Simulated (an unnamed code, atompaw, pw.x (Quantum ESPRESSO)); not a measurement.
# Ga: does the PAW (atompaw) potential hold in the solid?

```json
{
  "Element": "Ga",
  "Generator": "atompaw 4.2.0.5",
  "Type": "PAW",
  "Functional": "PBE",
  "Relativity": "scalar-relativistic",
  "Frozen core": "[Ar]",
  "Valence charge": "13",
  "Reference configuration": "3d10 4s2 4p1",
  "Partial waves": "4s (bound): rc 2.85 bohr; 4s channel at -0.2 Ry: rc 2.85 bohr; 4p (bound): rc 2.85 bohr; 4p channel at 0.25 Ry: rc 2.85 bohr; 3d (bound): rc 1.30 bohr; 3d channel at -0.3 Ry: rc 1.30 bohr",
  "Local potential": "vpsmatchnc scheme with l = 3 at 0 Ry, radius 1.90 bohr",
  "Core correction": "smooth core density matched at 1.55 bohr",
  "Augmentation charge": "sinc compensation charge, radius 2.35 bohr; PAW radius 2.85 bohr; waves and projectors: custom rrkj vanderbiltortho"
}
```

Crystal test: bcc Ga in pw.x 7.5, no spin, 14³ k-points, Fermi–Dirac smearing 0.01 Ry, cutoffs 145/900 Ry. The lattice is a test structure that the element need not adopt, and mesh and smearing are coarse.

pw.x input:

```
&control
  calculation='scf', prefix='x', pseudo_dir='./', outdir='./tmp', tstress=.true., disk_io='low'
/
&system
  ibrav=0, nat=1, ntyp=1, ecutwfc=145, ecutrho=900, nbnd=14,
  occupations='smearing', smearing='fd', degauss=0.01
/
&electrons
  conv_thr=1e-09, mixing_beta=0.4, electron_maxstep=70
/
ATOMIC_SPECIES
Ga 1.0 Ga.UPF
CELL_PARAMETERS angstrom
  -1.69337095 1.69337095 1.69337095
  1.69337095 -1.69337095 1.69337095
  1.69337095 1.69337095 -1.69337095
ATOMIC_POSITIONS crystal
Ga 0.0000 0.0000 0.0000
K_POINTS automatic
14 14 14 0 0 0
```

```bash
pw.x < Ga.scf.in > Ga.scf.out
```

Problem. How does the run end?

Solution. Failed: no self-consistency to 1e-9 Ry within 70 iterations. Note: ghost state, extra bound levels that the all-electron valence spectrum of the same l lacks: s at -139.8 eV. A true bound ghost makes a file unfit for plane-wave use. The log shows:

```
Message from routine setup:
     using ibrav=0 with symmetry is DISCOURAGED, use correct ibrav instead
     lattice parameter (alat)  =       5.5426  a.u.
     unit-cell volume          =     131.0729 (a.u.)^3
     number of electrons       =        13.00
     number of Kohn-Sham states=           14
     kinetic-energy cutoff     =     145.0000  Ry
     charge density cutoff     =     900.0000  Ry
     scf convergence threshold =      1.0E-09
     Exchange-correlation= SLA PW PBX PBC
     number of k points=   104  Fermi-Dirac smearing, width (Ry)=  0.0100
     iteration #  1     ecut=   145.00 Ry     beta= 0.40
     negative rho (up, down):  1.296E+00 0.000E+00
     total energy              =     -76.30543389 Ry
     estimated scf accuracy    <     462.07645681 Ry
     iteration #  2     ecut=   145.00 Ry     beta= 0.40
     negative rho (up, down):  4.454E-01 0.000E+00
     total energy              =    -300.32267883 Ry
     estimated scf accuracy    <     160.81982696 Ry
     iteration #  3     ecut=   145.00 Ry     beta= 0.40
     total energy              =    -290.59138961 Ry
     estimated scf accuracy    <      49.56815604 Ry
     iteration #  4     ecut=   145.00 Ry     beta= 0.40
     total energy              =    -287.97251385 Ry
     estimated scf accuracy    <      24.92926717 Ry
     [... 62 iterations left out ...]
     iteration # 67     ecut=   145.00 Ry     beta= 0.40
     total energy              =    -278.93454891 Ry
     estimated scf accuracy    <       1.31393348 Ry
     iteration # 68     ecut=   145.00 Ry     beta= 0.40
     total energy              =    -279.24762146 Ry
     estimated scf accuracy    <       1.46829293 Ry
     iteration # 69     ecut=   145.00 Ry     beta= 0.40
     total energy              =    -279.15059579 Ry
     estimated scf accuracy    <       2.18130543 Ry
     iteration # 70     ecut=   145.00 Ry     beta= 0.40
     total energy              =    -279.10376130 Ry
     estimated scf accuracy    <       2.01304347 Ry
     convergence NOT achieved after  70 iterations: stopping
```
